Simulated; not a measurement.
**LuSi2 with kpoints.mp_grid.grid changed**

Level of theory: PBEsol, no spin polarisation, scalar-relativistic; plane waves to 420 eV (PAW set soft_2), k-mesh 9×9×8. These are the settings of the reference run.

Cell:

```
Lu Si
1.0
     4.05801    0.00000    0.00000
    -2.02900    3.51434    0.00000
     0.00000    0.00000    3.68816
Lu Si
1 2
Direct
  0.00000 0.00000 0.00000
  0.33333 0.66667 0.50000
  0.66667 0.33333 0.50000
```

The reference run of this cell is solved again as a single point with these keys changed:

| key | reference run | changed run |
| --- | --- | --- |
| kpoints.mp_grid.grid | [9, 9, 8] | [14, 14, 12] |

Q: Does this change matter?

A: 

```
                                    quantity  reference run  changed run
energy, changed less reference (meV an atom)              0          0.6
                              pressure (GPa)            0.0          0.0
                        largest force (eV/Å)           0.00         0.00
                        gap on the mesh (eV)           0.00         0.00
```

The results hardly move, so this setting matters little here. It took 7 iterations from the trained starting density.

Caveats: a single point, atoms not relaxed again.

Run times: of two timed runs behind this (inputs of 3 atoms), the shorter needed 1.6 s of wall time and the longer 2.9 s, on 8 threads of Arm Neoverse V2. For example: PBEsol cell relaxation, 2.9 s. Launch command: `dft run input.yaml --threads 8 --pin off --max-ram 14336MiB --backend cpu --events-out ev --progress --plain --runs-dir out`. The hosts were shared, and the program was a development build.
